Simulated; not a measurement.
# Energy ranking of Ge3N structures

All numbers below come from an electronic-structure code, DFT PBE, scalar-relativistic, plane waves, PAW. All cells share a 420 eV cutoff and Γ-centred k meshes spaced at most about 0.3 Å⁻¹ (about 0.25 or finer for metals, 2π included). No spin polarisation.

The zero of energy is the elements' standard structures at the same level (N₂ as a molecule); no fitted shifts are applied.

Temperature and zero-point effects are left out. Larger cells and other orderings weren't all tried, so the list isn't exhaustive. No dispersion correction is applied, so the spacing and binding between layers, chains or molecules are poorly described (P6/mmm), and this can change margins and order among such cells. In P-4m2, R32, R-3m, P6/mmm, Pm-3m and others an odd number of electrons in the primitive cell allows no gap without spin; a larger cell or a magnetic state could open one.

Invented guesses were relaxed alike, and ends that match in structure were merged. ΔE counts from the first row. Coordination counts Ge atoms around N (those within 1.25 times the shortest such distance or 1.15 times the sum of covalent radii, 1.27 where that leaves under three; a plus sign parts nearer from farther groups; the shortest distance is added where it exceeds 1.18 times the sum of covalent radii). The ends were matched against large subsets of the Crystallography Open Database and the Materials Project, so a missing match doesn't prove that a structure is unreported.

```tsv
#	reached from	type and space group	atoms	Å³/atom	coordination	ΔE (meV/atom)	gap on mesh (eV)	in databases
1	random cell	P-4m2 (No. 115)	4	17.9	N 4	0	0.00	no match
2	TiI3 type (P6_3/mcm)	P6_3/mcm (No. 193)	8	16.3	N 6	298	0.00	no match
3	ScF3 type (R32)	R32 (No. 155)	4	16.7	N 6 from 2.3 Å	331	0.00	no match
4	random cell	R-3m (No. 166)	4	19.9	N 6 from 2.3 Å	520	0.00	no match
5	Li3N type (P6/mmm)	P6/mmm (No. 191)	4	18.8	N 2	610	0.00	no match
6	EuBi3 type (Pm-3m)	Cu3Au (L1_2), Pm-3m (No. 221)	4	15.8	N 12 from 2.8 Å	698	0.00	no match
7	random cell	BiF3 (D0_3), Fm-3m (No. 225)	4	15.5	N 8+6 from 2.7 Å	726	0.00	no match
8	A15 type (Pm-3n)	A15, Pm-3n (No. 223)	8	16.2	N 12 from 2.8 Å	775	0.00	no match
```

The lowest: Space group P-4m2 (No. 115), tetragonal, a = 3.818 Å, c = 4.925 Å. Ge on a site of symmetry 2mm is surrounded by 2 N at 2.13 Å and 2 Ge at 2.43 Å; around Ge on a site of symmetry -4m2 lie 4 Ge at 2.43 Å; around N lie 4 Ge at 2.13 Å. Its energy over the elements is +0.41 eV/atom. A positive value: parting into the elements would lower its energy. An observed structure of this formula, if there is one, may be missing.

```
Ge N
1.0
     3.81768    0.00000    0.00000
     0.00000    3.81768    0.00000
     0.00000    0.00000    4.92527
Ge N
3 1
Direct
  0.00000 0.50000 0.19409
  0.50000 0.00000 0.80591
  0.50000 0.50000 0.50000
  0.00000 0.00000 0.00000
```

The second: Space group P6_3/mcm (No. 193), hexagonal, a = 5.137 Å, c = 5.723 Å. Ge is surrounded by 2 N at 2.25 Å; N is surrounded by 6 Ge at 2.25 Å and 2 N at 2.86 Å. Counting Ge atoms around N, the first has N 4 and the second has N 6. The first holds Ge–Ge nets (shortest 2.43 Å); in the second the shortest Ge–Ge distance is 2.94 Å, near bonding range too. Cells relaxed within their symmetry can be saddle points.

Space group P6_3/mcm (No. 193). a = 5.137 Å, b = 5.137 Å, c = 5.723 Å, α = 90.00°, β = 90.00°, γ = 120.00°
```csv
atom,site,symmetry,x,y,z
Ge,6g,m2m,0.3390,0.0000,0.2500
N,2b,-3.m,0.0000,0.0000,0.0000
```

Some types were kept out of the candidates beforehand, so the set may lack a known form.
